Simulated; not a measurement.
Calculated N-14 nuclear quadrupole resonance for Zr₃N₄

Cell: a structure deposited in the COD, its atoms then relaxed with PBE in this cell.

Space group I-43d (No. 220); a = 6.7400 Å.

| site | Wyckoff | site symmetry | x | y | z |
| --- | --- | --- | --- | --- | --- |
| Zr | 12a | -4.. | 0.3750 | 0.0000 | 0.2500 |
| N | 16c | .3. | 0.0687 | 0.0687 | 0.0687 |

One atom of each set is listed; the run and its k-mesh use a cell of 14 atoms with edges of 5.84, 5.84, 5.84 Å.

Computed with an electronic-structure code: DFT, LDA, plane waves and PAW, scalar-relativistic, 420 eV cutoff, Γ-centred 6×6×6 k-points, Fermi–Dirac smearing 0.02 eV.

N-14: I = 1, Q = 20.44 mb (year-2017 value). Static lattice, zero field.

Problem. At which frequencies do the N-14 NQR lines lie?

Solution. For I = 1 the lines are ν± = (3/4)|C_Q|(1 ± η/3) and ν₀ = |C_Q|η/2.

| site | atoms | V_zz (10²¹ V/m²) | C_Q (MHz) | η | line frequencies (MHz) |
| --- | --- | --- | --- | --- | --- |
| N | 8 | 0.54 | 0.267 | 0.00 | 0.200 |

An axis of threefold or higher order runs through N, so V_zz lies along it and η is zero.

At this cell the LDA pressure is -9 GPa, so with LDA the cell would shrink if it were relaxed. Without spin–orbit coupling (the program notes it for Zr) the gradients can shift by some per cent, and by up to a factor of two, as the program warns. With a gap of 0.7 eV on this mesh, small gradients can still move by 0.1 × 10²¹ V/m² or more as the k-mesh gets denser.

Time and hardware: the run behind this (14 atoms in its input) took 7 s on 4 threads of Intel Xeon Platinum 8259CL (Skylake/Cascade Lake), with a peak memory of 0.64 GiB. Command: `dft run input.yaml --threads 4 --pin off --max-ram 8192MiB --backend cpu --events-out ev --progress --plain --runs-dir out`. The host was shared with other jobs. The program was a development build.
